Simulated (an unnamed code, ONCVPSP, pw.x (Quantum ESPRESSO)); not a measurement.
Equation-of-state test of one ONCV potential (lithium (Li))

```json
{"Element": "Li", "Generator": "ONCVPSP 4.0.1", "Type": "optimised norm-conserving Vanderbilt (ONCV)", "Functional": "PBE", "Relativity": "scalar-relativistic", "Frozen core": "none", "Valence charge": "3", "Reference configuration": "1s2 2s0.75 (charge +0.25)", "Partial waves": "1s+2s: rc 0.90 bohr, ncon 4, nbas 7, qcut 12.3 1/bohr, 2 projectors; p scattering state at 0.06 Ha: rc 0.70 bohr, ncon 3, nbas 7, qcut 12.6 1/bohr, 1 projector", "Local potential": "polynomial inside 0.65 bohr (lpopt 5, dvloc0 4 Ha)", "Core correction": "none"}
```

Crystal test: diamond Li in pw.x 7.5, no spin, 8³ k-points, Fermi–Dirac smearing 0.01 Ry, cutoffs 160/640 Ry. The reference is all-electron LAPW (unnamed code) with the same functional, mesh and smearing; V0 and B0 come from Birch–Murnaghan fits to the pressures at five volumes. Errors are pseudo minus all-electron; Δ is the rms difference of the E(V) curves that follow from these fits, minima aligned, over ±6 % about the mean V0. Mesh and smearing are coarse, so the numbers serve the comparison and aren't converged zero-temperature values; the lattice is a test structure that the element need not adopt.

```
V (Å³/atom)  P all-electron (GPa)  P pseudo (GPa)
     24.857                  0.28            0.28
     25.511                  0.12            0.12
     26.165                 -0.02           -0.02
     26.819                 -0.14           -0.14
     27.473                 -0.26           -0.26
```

All-electron: a0 = 5.932 Å (V0 = 26.09 Å³/atom), B0 = 5.4 GPa.

Pseudopotential: mean pressure error (GPa): -0.00; a0 (Å): 5.931; a0 error (%): -0.01; B0 error (%): +0.1; Δ (meV/atom): 0.0.

**Question.** At the middle volume, how do free energy and pressure move when the wave cutoff is lowered (ecutrho kept at four times it)?

**Answer.**

```
cutoff (Ry)  shift of F (meV/atom)  shift of P (GPa)
         72                +1597.3            -30.82
         96                 +284.4             -8.87
        128                  +12.9             -0.81
```

Input at the middle volume:

```
&control
  calculation='scf', prefix='x', pseudo_dir='./', outdir='./tmp', tstress=.true., disk_io='low'
/
&system
  ibrav=0, nat=2, ntyp=1, ecutwfc=160, ecutrho=640, nbnd=10,
  occupations='smearing', smearing='fd', degauss=0.01
/
&electrons
  conv_thr=1e-09, mixing_beta=0.4, electron_maxstep=70
/
ATOMIC_SPECIES
Li 1.0 Li.UPF
CELL_PARAMETERS angstrom
  0.00000000 2.96874968 2.96874968
  2.96874968 0.00000000 2.96874968
  2.96874968 2.96874968 0.00000000
ATOMIC_POSITIONS crystal
Li 0.0000 0.0000 0.0000
Li 0.2500 0.2500 0.2500
K_POINTS automatic
8 8 8 0 0 0
```

```bash
pw.x < Li.scf.in > Li.scf.out
```

Lines of the output:

```
Message from routine setup:
     using ibrav=0 with symmetry is DISCOURAGED, use correct ibrav instead
     lattice parameter (alat)  =       7.9339  a.u.
     unit-cell volume          =     353.1403 (a.u.)^3
     number of electrons       =         6.00
     number of Kohn-Sham states=           10
     kinetic-energy cutoff     =     160.0000  Ry
     charge density cutoff     =     640.0000  Ry
     scf convergence threshold =      1.0E-09
     Exchange-correlation= PBE
     number of k points=    29  Fermi-Dirac smearing, width (Ry)=  0.0100
     iteration #  1     ecut=   160.00 Ry     beta= 0.40
     total energy              =     -29.67723054 Ry
     estimated scf accuracy    <       0.13441607 Ry
     iteration #  2     ecut=   160.00 Ry     beta= 0.40
     total energy              =     -29.65448071 Ry
     estimated scf accuracy    <       0.03431034 Ry
     iteration #  3     ecut=   160.00 Ry     beta= 0.40
     total energy              =     -29.65932505 Ry
     estimated scf accuracy    <       0.00028982 Ry
     iteration #  4     ecut=   160.00 Ry     beta= 0.40
     total energy              =     -29.65934248 Ry
     estimated scf accuracy    <       0.00000813 Ry
     iteration #  5     ecut=   160.00 Ry     beta= 0.40
     total energy              =     -29.65934372 Ry
     estimated scf accuracy    <       0.00000100 Ry
     iteration #  6     ecut=   160.00 Ry     beta= 0.40
     total energy              =     -29.65934377 Ry
     estimated scf accuracy    <       0.00000003 Ry
     iteration #  7     ecut=   160.00 Ry     beta= 0.40
     the Fermi energy is     0.3208 ev
!    total energy              =     -29.65934377 Ry
     estimated scf accuracy    <          6.4E-11 Ry
     smearing contrib. (-TS)   =      -0.00364824 Ry
     The total energy is F=E-TS. E is the sum of the following terms:
     one-electron contribution =     -22.81550069 Ry
     hartree contribution      =       8.95459474 Ry
     xc contribution           =      -7.15305833 Ry
     ewald contribution        =      -8.64173125 Ry
     convergence has been achieved in   7 iterations
          total   stress  (Ry/bohr**3)                   (kbar)     P=       -0.18
```

The run at the middle volume (29 k-points, 7 iterations) took about 28 s on one core of a shared host (Intel(R) Xeon(R) 6975P-C, 192 threads, 378 GiB, load 58).
